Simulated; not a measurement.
## What a change of settings does: AuCl (CsCl type)

First run: DFT, PBE, PAW with the program's default frozen-core files, scalar-relativistic.

Command: `dft run input.yaml --threads 1 --pin off --max-ram 2048MiB --backend cpu --events-out ev --progress --plain --runs-dir out` It took 3.1 s on 1 thread of Arm Neoverse V1 (shared host), peak memory 0.3 GiB.

```yaml
crystal:
  lattice:
    - [2.6230759597, 0.0, 0.0]
    - [0.0, 2.6230759597, 0.0]
    - [0.0, 0.0, 2.6230759597]
  atoms:
    - { symbol: Au, position: [0.0, 0.0, 0.0] }
    - { symbol: Cl, position: [0.5, 0.5, 0.5] }
kpoints:
  mp_grid: { grid: [14, 14, 14] }
scf:
  occupations: { method: fermi_dirac, width: 0.08 }
hamiltonian:
  xc: pbe
  pseudopotentials: { kind: paw }
output:
  forces: true
  stress: true
  eigenvalues: true
  populations: true
```

The cell comes from a relaxation on PAW files under the same functional, begun from a prototype that needn't be the stable phase.

This run: volume at 0.45 of the series' base cell.

It converges in 6 SCF iterations at a pressure of 385.7 GPa, cutoff 420 eV.

The input is then changed:

```diff
   occupations: { method: fermi_dirac, width: 0.08 }
+  mixing: { algorithm: anderson, beta: 1.0, ndim: 1, preconditioner: none }
+  max_iter: 80
 hamiltonian:
```

Does this change harm the result?

Not here: the run converges in 48 SCF iterations at a pressure of 385.7 GPa, cutoff 420 eV, free energy 0.0 meV/atom against the first run's, and its energy lies within 1 meV/atom of the first run's.
